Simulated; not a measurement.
An input:

```yaml
crystal:
  lattice:
    - [2.9075100243, 0.0, 0.0]
    - [0.0, 2.9075100243, 0.0]
    - [0.0, 0.0, 2.9075100243]
  atoms:
    - { symbol: Co, position: [0.0, 0.0, 0.0], spin: -1.833 }
    - { symbol: Co, position: [0.5, 0.5, 0.5], spin: -1.833 }
hamiltonian:
  xc: rpbe
  pseudopotentials:
    kind: paw
    paw:
      Co: "pseudopotentials/Co.paw"
basis:
  ecutwfc: 420
  fft_grid_basis: typed
kpoints:
  mp_grid: { grid: [13, 13, 13], shift: [0, 0, 0] }
magnetization:
  spin_polarized: true
scf:
  occupations: { method: fermi_dirac, width: 0.05 }
  lower_state_search: "off"
output:
  stress: true
  write_density: true
  write_potential: true
  elf: true
  volumetric_format: npy
```

Terminal output

```
Engine: dft, x86_64-unknown-linux-gnu
Pseudopotentials: kind: paw
Pseudopotential: Co, paw, valence charge 17, recommended cutoff 420 eV (normal) 
Functional definition: RPBE
  parameter kappa = 0.804
  parameter beta = 0.06672455060314922
  exchange = rpbe_x(kappa = kappa, mu = beta*pi^2/3)
  correlation = pbe_c(beta = beta)
Crystal: 2 atoms, lattice volume = 24.579 Å³
Basis set: ecut = 420 eV, 461 PW (Γ)
Bands: 23, of which v1, the nominal top of the filled ones, is band 17 counted from 1 (16 counted from 0)
Symmetry: 96 space group operations
Space group: Im-3m (ITA 229), of the structure as read, at distance tolerance 2.9e-5 Å
Magnetic group: BNS 229.140 (UNI 1642), of the structure as read, at distance tolerance 2.9e-5 Å
k-points: 84 of 2197
Non-local potential: Co, projectors of the file, l = 0: 3, l = 1: 2, l = 2: 3, l = 3: 1
PAW form: soft (Blöchl's): semilocal exchange-correlation on the pseudo side does not see the compensation charge
PAW frozen core: Co, regenerated for the run's functional, and the local potential with it (the file was generated under x = pbe(κ = 0.804, μ = 0.2195149727645171), c = pbe(β = 0.06672455060314922))
PAW one-centre angular grid: Co, 590 points (default); XC on 64 Gauss nodes
Initial density: superposition of atomic densities (chi_scale 0.1, normalization cell)
Starting moments: Σ|m| = 3.666 μB on 2 of 2 sites
Initial wavefunctions: pseudopotential atomic-orbital guess
Functional: x = rpbe, c = pbe(β = 0.06672455060314922)
iter 1 solved again at ethr=9.69e-5 eV; its pass at ethr=3.10e-3 eV (dr2=3.29e-2 eV) is discarded
SCF iter   1: F=—  HF=-10261.568107 eV  |F-HF|=—  |Δ(HF+E_count)|=         —  Δρ=4.99e-2 (↑4.99e-2 ↓3.14e-2)  dr2=3.30e-2  dr2_m=3.60e-1  M=-3.555 μB ∫|m|=3.621 μB  β_m=1.00  ethr=9.69e-5  ⟨swp⟩=1.0  Hψ=19794  notcnv=0
SCF iter   2: F=—  HF=-10261.635034 eV  |F-HF|=—  |Δ(HF+E_count)|=   6.69e-2  Δρ=2.03e-2 (↑2.03e-2 ↓8.67e-3)  dr2=2.72e-2  dr2_m=3.10e-2  M=-3.553 μB ∫|m|=3.788 μB  β_m=1.00  ethr=9.69e-5  ⟨swp⟩=3.0  Hψ=8209  notcnv=0
SCF iter   3: F=—  HF=-10261.709606 eV  |F-HF|=—  |Δ(HF+E_count)|=   7.46e-2  Δρ=1.07e-2 (↑3.29e-3 ↓1.07e-2)  dr2=1.90e-2  dr2_m=3.80e-3  M=-3.554 μB ∫|m|=3.852 μB  β_m=1.00  ethr=8.00e-5  ⟨swp⟩=2.0  Hψ=8043  notcnv=0  defer=4
SCF iter   4: F=—  HF=-10261.780264 eV  |F-HF|=—  |Δ(HF+E_count)|=   7.07e-2  Δρ=6.79e-3 (↑1.90e-3 ↓6.79e-3)  dr2=3.92e-3  dr2_m=3.08e-3  M=-3.578 μB ∫|m|=3.901 μB  β_m=1.00  ethr=5.60e-5  ⟨swp⟩=1.7  Hψ=5132  notcnv=0  defer=4
SCF iter   5: F=—  HF=-10261.820119 eV  |F-HF|=—  |Δ(HF+E_count)|=   3.99e-2  Δρ=2.76e-3 (↑2.76e-3 ↓1.94e-3)  dr2=1.83e-4  dr2_m=1.13e-3  M=-3.598 μB ∫|m|=3.933 μB  β_m=1.00  ethr=1.15e-5  ⟨swp⟩=2.0  Hψ=5692  notcnv=0  defer=5
SCF iter   6: F=—  HF=-10261.845505 eV  |F-HF|=—  |Δ(HF+E_count)|=   2.54e-2  Δρ=1.57e-3 (↑1.57e-3 ↓1.29e-3)  dr2=3.13e-5  dr2_m=4.23e-4  M=-3.610 μB ∫|m|=3.954 μB  β_m=1.00  ethr=5.37e-7  ⟨swp⟩=2.0  Hψ=6697  notcnv=0  defer=5
SCF iter   7: F=—  HF=-10261.861005 eV  |F-HF|=—  |Δ(HF+E_count)|=   1.55e-2  Δρ=1.21e-3 (↑1.21e-3 ↓9.92e-4)  dr2=7.33e-6  dr2_m=2.64e-4  M=-3.620 μB ∫|m|=3.970 μB  β_m=1.00  ethr=9.19e-8  ⟨swp⟩=2.0  Hψ=6867  notcnv=0  defer=5
SCF iter   8: F=—  HF=-10261.870059 eV  |F-HF|=—  |Δ(HF+E_count)|=   9.05e-3  Δρ=1.11e-3 (↑1.11e-3 ↓7.00e-4)  dr2=2.43e-5  dr2_m=1.84e-4  M=-3.628 μB ∫|m|=3.983 μB  β_m=0.30  ethr=2.16e-8  ⟨swp⟩=2.8  Hψ=8175  notcnv=0  defer=5
Mixer restart at iter 8: flushing history
spin-set hold released at iteration 8 (site moments contracting): the magnetisation degrees of freedom join the quasi-Newton model from the next iteration; the mixer history was flushed
SCF iter   9: F=—  HF=-10261.875805 eV  |F-HF|=—  |Δ(HF+E_count)|=   5.75e-3  Δρ=1.42e-3 (↑1.42e-3 ↓1.11e-3)  dr2=1.62e-5  dr2_m=3.50e-4  M=-3.634 μB ∫|m|=3.992 μB  β_m=0.65  ethr=2.16e-8  ⟨swp⟩=2.1  Hψ=6887  notcnv=0  defer=5
SCF iter  10: F=—  HF=-10261.882600 eV  |F-HF|=—  |Δ(HF+E_count)|=   6.80e-3  Δρ=1.72e-3 (↑1.72e-3 ↓8.86e-4)  dr2=1.01e-4  dr2_m=3.72e-4  M=-3.659 μB ∫|m|=4.026 μB  β_m=0.82  ethr=2.16e-8  ⟨swp⟩=3.0  Hψ=9820  notcnv=0  defer=5
SCF iter  11: F=—  HF=-10261.883236 eV  |F-HF|=—  |Δ(HF+E_count)|=   6.36e-4  Δρ=2.45e-3 (↑2.45e-3 ↓1.96e-3)  dr2=2.59e-3  dr2_m=2.04e-5  M=-3.656 μB ∫|m|=4.027 μB  β_m=0.54  ethr=2.16e-8  ⟨swp⟩=3.1  Hψ=9636  notcnv=0  defer=5  recentre
SCF iter  12: F=—  HF=-10261.882692 eV  |F-HF|=—  |Δ(HF+E_count)|=   5.43e-4  Δρ=6.93e-5 (↑6.93e-5 ↓5.00e-5)  dr2=1.36e-7  dr2_m=6.68e-7  M=-3.662 μB ∫|m|=4.032 μB  β_m=0.67  ethr=2.16e-8  ⟨swp⟩=3.1  Hψ=8996  notcnv=0  defer=5
SCF iter  13: F=—  HF=-10261.882694 eV  |F-HF|=—  |Δ(HF+E_count)|=   1.31e-6  Δρ=2.39e-5 (↑2.39e-5 ↓2.18e-5)  dr2=2.44e-8  dr2_m=9.69e-8  M=-3.662 μB ∫|m|=4.032 μB  β_m=0.83  ethr=2.94e-10  ⟨swp⟩=9.1  Hψ=24403  notcnv=0
SCF iter  14: F=-10261.882694 eV  HF=-10261.882694 eV  |F-HF|=7.20e-10  |Δ(HF+E_count)|=   1.46e-7  Δρ=4.37e-6 (↑4.37e-6 ↓1.18e-6)  dr2=1.11e-9  dr2_m=1.68e-9  M=-3.662 μB ∫|m|=4.032 μB  ethr=7.17e-11  ⟨swp⟩=6.9  Hψ=19702  notcnv=0
SCF 1 converged in 14 iterations: F = -10261.882694 eV  dr2 = 1.11e-9
SCF converged after 14 iterations
Magnetization: -3.6616 μB (15.1692 up, 18.8308 down)
Absolute magnetization: 4.0323 μB (∫|ρ↑−ρ↓|, with the PAW one-centre terms)
Spin contamination: 0.0801 ħ² per cell (⟨S²⟩ above its minimum at these occupations)
Per-site moments (μB) at R_I (Å): [(-1.9171730358782604, 1.0386657364057057), (-1.91717303587826, 1.0386657364057057)]
Free energy (F): -10261.882694 eV
Harris-Foulkes:  -10261.882694 eV  (|F-HF|=7.20e-10)
Internal energy: -10261.856327 eV  (E = F + TS)
E sigma→0 (E₀):  -10261.869510 eV
Entropy (-TS):   -0.026367 eV (-13.184 meV/atom)
Fermi energy:    16.588364 eV
--- Per-component energies (eV) ---
  E_band       = -570.730512
  E_kinetic    = 899.062512
  E_local      = -6013.452287  (includes V_loc(G=0)·N_el)
  E_nonlocal   = 908.815385
  E_hartree    = 2508.484993
  E_xc         = -315.718862
  E_vxc        = -406.490735  (∫ρ·V_xc dr)
  E_paw        = -3040.147721  (= ΣΔE_a)
  E_vpaw       = -975.638655  (= ΣTr[D̂ρ^β])
  E_aug_tail   = 0.000152  (compensation charges beyond the density's cutoff)
  E_ewald      = -5208.807857
  E_core_change = -0.092639  (= ΣΔE_core)
  E_smearing   = -0.026367  (= −TS)
  E_closure    = 0.000000  (closes the sum)
  Σ components = -10261.882694   (vs F -10261.882694, Δ=0.00e0)
--- Stress (GPa, compression-positive) ---
      -11.190542       0.000000       0.000000
        0.000000     -11.190542       0.000000
        0.000000       0.000000     -11.190542
  P = ⅓ Tr σ = -11.1905 GPa (-111.905 kbar)
--- Band table (eV; the first three rows and the last of 168) ---
  k-point 0 ↑: bands = ["-77.7863", "-77.7227", "-41.0431", "-41.0431", "-41.0431", "-40.8750", "-40.8750", "-40.8750", "7.8628", "13.3385", "13.3385", "15.2486", "15.2486", "15.2486", "16.9801", "16.9801", "17.3438", "17.3438", "17.3438", "25.1773", "25.1773", "25.1773", "31.1204"]
  k-point 1 ↑: bands = ["-77.7853", "-77.7235", "-41.0425", "-41.0405", "-41.0405", "-40.8794", "-40.8773", "-40.8773", "7.9769", "13.3677", "13.3898", "15.2453", "15.2453", "15.2781", "16.9281", "17.0001", "17.2442", "17.2442", "17.3126", "24.4168", "25.3999", "25.3999", "31.1539"]
  k-point 2 ↑: bands = ["-77.7823", "-77.7259", "-41.0405", "-41.0330", "-41.0330", "-40.8918", "-40.8842", "-40.8842", "8.3154", "13.4367", "13.5413", "15.2397", "15.2397", "15.3650", "16.7743", "16.9816", "16.9816", "17.0565", "17.2207", "22.8297", "26.0301", "26.0301", "31.2572"]
  k-point 83 ↓: bands = ["-80.0727", "-80.0726", "-43.2908", "-43.2787", "-43.2787", "-43.2539", "-43.2539", "-43.2419", "12.7393", "12.8326", "12.8326", "12.9813", "12.9813", "13.0308", "14.5907", "14.5907", "14.5930", "14.5930", "21.9636", "22.9662", "22.9662", "24.2897", "24.4435"]
```

Cost: the RPBE equation of state behind this (2 atoms in its input) took 7.5 s on 2 threads of Intel Xeon Platinum 8259CL (Skylake/Cascade Lake). The host was shared with other jobs. The program was a development build.
